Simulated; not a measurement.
## PdPt3S8: stable or not

The structure comes from a generated guess, relaxed at this level; another structure or a mixture of phases may lie lower.

All numbers below come from DFT PBE, scalar-relativistic, plane waves, PAW. Settings of the last relaxation (12-atom cell): 420 eV, 12×12×1 k points, Gaussian smearing of 0.02 eV, no spin polarisation.

```cif
data_structure
_symmetry_space_group_name_H-M 'P-3m1'
_symmetry_Int_Tables_number 164
_cell_length_a 3.5723
_cell_length_b 3.5723
_cell_length_c 25.8517
_cell_angle_alpha 90.000
_cell_angle_beta 90.000
_cell_angle_gamma 120.000
_cell_volume 285.71
loop_
_atom_site_label
_atom_site_type_symbol
_atom_site_symmetry_multiplicity
_atom_site_Wyckoff_symbol
_atom_site_fract_x
_atom_site_fract_y
_atom_site_fract_z
_atom_site_occupancy
Pd1 Pd 1 a 0.00000 0.00000 0.00000 1
Pt1 Pt 2 c 0.00000 0.00000 0.24838 1
Pt2 Pt 1 b 0.00000 0.00000 0.50000 1
S1 S 2 d 0.66667 0.33333 0.20080 1
S2 S 2 d 0.66667 0.33333 0.45242 1
S3 S 2 d 0.66667 0.33333 0.70404 1
S4 S 2 d 0.66667 0.33333 0.95244 1
```

Energies over the elements count from the elements' standard structures at the same level, with no fitted energy shifts.

Q: These tests were run: energy against the elements; phonons on a 2×2×1 q mesh. What do they show?

A:

```csv
test,result
energy against the elements,−0.326 eV/atom
phonons on a 2×2×1 q mesh,no imaginary mode on the mesh
```

It fails none of these tests. Other phases of the system weren't compared here, so this isn't yet thermodynamic stability.

Weakly bound directions are ill-defined at this level, which has no dispersion term. Spin–orbit coupling, which can matter for Pt, is left out. The reference form of S is held partly by dispersion forces, which this level lacks. The run for the phonons used a 12×12×1 k mesh.

Wall times, where recorded: PBE single point (12 atoms), 6.6 s; PBE cell relaxation (12 atoms), 17 s; PBE phonon run, 19 min. They ran on 4 threads of Intel Xeon Platinum 8259CL (Skylake/Cascade Lake). Launch command: `dft run input.yaml --threads 4 --pin off --max-ram 8192MiB --backend cpu --events-out ev --progress --plain --runs-dir out`. This isn't a like-for-like benchmark. The hosts were shared, and the program was a development build.
